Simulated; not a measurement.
# What a trial cell of LiPO3 relaxes into

All numbers below come from an electronic-structure code, DFT PBE, scalar-relativistic, plane waves, PAW. Cutoff 420 eV, Γ-centred k mesh, Gaussian smearing, no spin polarisation in the final step.

LiPO3 was placed on the calcite structure type (R-3c, No. 167), with P in place of Ca, Li in place of C, at a guessed volume.

```
CELL_PARAMETERS angstrom
2.39648 1.38361 5.54104
-2.39648 1.38361 5.54104
0.00000 -2.76722 5.54104
ATOMIC_POSITIONS crystal
Li 0.25000 0.25000 0.25000
Li 0.75000 0.75000 0.75000
P 0.00000 0.00000 0.00000
P 0.50000 0.50000 0.50000
O 0.51200 0.98800 0.25000
O 0.25000 0.51200 0.98800
O 0.98800 0.25000 0.51200
O 0.48800 0.01200 0.75000
O 0.75000 0.48800 0.01200
O 0.01200 0.75000 0.48800
```

Cell and atoms relax at zero pressure; the relaxation can't lower the symmetry of the start. After a coarse first stage the cell is made exact in the group found at 0.06 Å.

Formation energies are uncorrected and refer to the elements' standard structures at the same level (O₂ as a molecule).

Q: Describe the relaxed structure.

A: It keeps R-3c (No. 167), but not the shape of the type it started on. The result has the rhombohedral perovskite structure. Conventional cell: a = 4.687 Å, c = 11.722 Å. Li is coordinated by 3 O at 1.88 Å; P is coordinated by 6 O at 1.73 Å; around O lie 2 P at 1.73 Å and 1 Li at 1.88 Å.

```xyz
10
Lattice="2.3433 1.3529 3.9074 -2.3433 1.3529 3.9074 0.0000 -2.7058 3.9074" Properties=species:S:1:pos:R:3 pbc="T T T"
Li    0.0000    0.0000    2.9305
Li    0.0000    0.0000    8.7916
P     0.0000    0.0000    0.0000
P     0.0000    0.0000    5.8611
O    -0.4616    1.3529    6.8379
O    -0.9409   -1.0762    6.8379
O     1.4024   -0.2767    6.8379
O     0.4616   -1.3529    4.8842
O     0.9409    1.0762    4.8842
O    -1.4024    0.2767    4.8842
```

Q: What are its volume, energy, density and gap?

A: The volume per atom is 7.43 Å³, the density is 3.84 g/cm³ and the energy over the elements is -1.774 eV/atom. The gap on the 6×6×6 mesh is 3.24 eV.

The final run used a 6×6×6 mesh on its 10-atom cell and 0.02 eV smearing. A structure relaxed within its symmetry needn't be a true minimum. The steps took of the order of 2.7 core-minutes in all.